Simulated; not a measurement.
All numbers below come from DFT PBE, scalar-relativistic, plane waves, PAW. All cells share a 420 eV cutoff and Γ-centred k meshes spaced at most about 0.3 Å⁻¹ (2π included). No spin polarisation in the final relaxations.

Temperature and zero-point effects are left out. All come from trial cells, and lower structures may exist. Only a and b repeat, and vacuum parts each sheet from its images along c.

Problem. Which of these relaxed structures of MgBr₂ is the lowest in energy?
A.

```cif
data_structure
_symmetry_space_group_name_H-M 'P 1'
_symmetry_Int_Tables_number 1
_cell_length_a 5.1327
_cell_length_b 5.1327
_cell_length_c 23.8000
_cell_angle_alpha 90.000
_cell_angle_beta 90.000
_cell_angle_gamma 90.000
_cell_volume 627.00
loop_
_atom_site_label
_atom_site_type_symbol
_atom_site_fract_x
_atom_site_fract_y
_atom_site_fract_z
_atom_site_occupancy
Mg1 Mg 0.50000 0.50000 0.29412 1
Br1 Br 0.50000 0.00000 0.29412 1
Br2 Br 0.00000 0.50000 0.29412 1
```

B.

```cif
data_structure
_symmetry_space_group_name_H-M 'P 1'
_symmetry_Int_Tables_number 1
_cell_length_a 3.8808
_cell_length_b 3.8808
_cell_length_c 30.0600
_cell_angle_alpha 90.000
_cell_angle_beta 90.000
_cell_angle_gamma 120.000
_cell_volume 392.06
loop_
_atom_site_label
_atom_site_type_symbol
_atom_site_fract_x
_atom_site_fract_y
_atom_site_fract_z
_atom_site_occupancy
Mg1 Mg 0.00000 0.00000 0.29940 1
Br1 Br 0.33333 0.66667 0.34957 1
Br2 Br 0.66667 0.33333 0.24924 1
```

Solution. B. It has layer group p-3m1 (No. 72); the next, A, with layer group p4/mmm (No. 61), lies 0.39 eV/atom higher. Counting Br atoms around Mg (those within 1.25 times the shortest such distance or 1.15 times the sum of covalent radii), the lowest has Mg 6 and the next has Mg 4.

With atoms moved at random, p-3m1 came back. Other cells relaxed within their symmetry can be saddle points. Some types were kept out of the candidates beforehand, so the set may lack a known form.

Timing: of two of the runs behind this (PBE cell relaxation; inputs of 3 atoms), the shorter took 9.3 s of wall time and the longer 41 s, on one thread of Arm Neoverse V1 or Intel Xeon Platinum 8488C (Sapphire Rapids). Launch command: `dft run input.yaml --threads 1 --pin off --max-ram 2048MiB --backend cpu --events-out ev --progress --plain --runs-dir out`. The hosts were shared, and the program was a development build.
